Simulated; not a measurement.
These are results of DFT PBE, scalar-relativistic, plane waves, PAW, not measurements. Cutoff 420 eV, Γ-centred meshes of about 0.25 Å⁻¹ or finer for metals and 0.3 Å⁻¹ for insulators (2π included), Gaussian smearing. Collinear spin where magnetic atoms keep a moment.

Relaxed structures of GdTi2F2, with energies over the first row. Coordination counts F atoms around Gd and Ti (those within 1.25 times the shortest such distance or 1.15 times the sum of covalent radii, 1.27 where that leaves under three; a plus sign parts nearer from farther groups; the shortest distance is added where it exceeds 1.18 times the sum of covalent radii).

| # | form | sites | V (Å³/atom) | coordination | ΔE (meV/atom) | moments |
| --- | --- | --- | --- | --- | --- | --- |
| 1 | P6_3/mmc | Gd 2a; Ti 4f; F 4f | 18.4 | Gd 6+6 from 4.3 Å, Ti 3 | 0 | ferromagnetic moments up to 7.1 μB |
| 2 | P-3m1 | Gd 1a; Ti 2d; F 2d | 15.4 | Gd 6, Ti 3 | 85 | ferromagnetic moments up to 6.7 μB |

A further structure, relaxed alike (ferromagnetic moments up to 6.9 μB):

```xyz
5
Lattice="4.7690 0.0000 0.0000 -2.3845 4.1301 0.0000 0.0000 0.0000 4.0643" Properties=species:S:1:pos:R:3 pbc="T T T"
Gd    0.0000    0.0000    2.0321
Ti    0.0000    2.7534    0.0000
Ti    2.3845    1.3767    0.0000
F     0.0000    2.7534    2.0321
F     2.3845    1.3767    2.0321
```

Question: Where does it fall in the ranking, and at what energy?

Answer: It falls between rows 1 and 2, 50 meV/atom above row 1, with space group P6/mmm (No. 191) and 16.0 Å³/atom. Counting F atoms around Gd and Ti, this cell has Gd 6, Ti 2 and row 1 has Gd 6+6 from 4.3 Å, Ti 3. Gd is surrounded by 6 F at 2.75 Å and 12 Ti at 3.42 Å; around Ti lie 2 F at 2.03 Å, 3 Ti at 2.75 Å, 6 F at 3.42 Å and 6 Gd at 3.42 Å; F has 2 Ti at 2.03 Å, 3 F at 2.75 Å and 3 Gd at 2.75 Å.

The 4f shell of Gd is treated without a Hubbard U, which places its levels poorly. Another magnetic order may lie lower. Cells relaxed within their symmetry can be saddle points.

Timing: 3 of the runs behind this (PBE cell relaxation; inputs of 5 to 10 atoms) needed 6.4 to 32 min of wall time each, on one thread of Arm Neoverse N1. Launch command: `dft run input.yaml --threads 1 --pin off --max-ram 2560MiB --backend cpu --events-out ev --progress --plain --runs-dir out`. The hosts were shared, and the program was a development build.
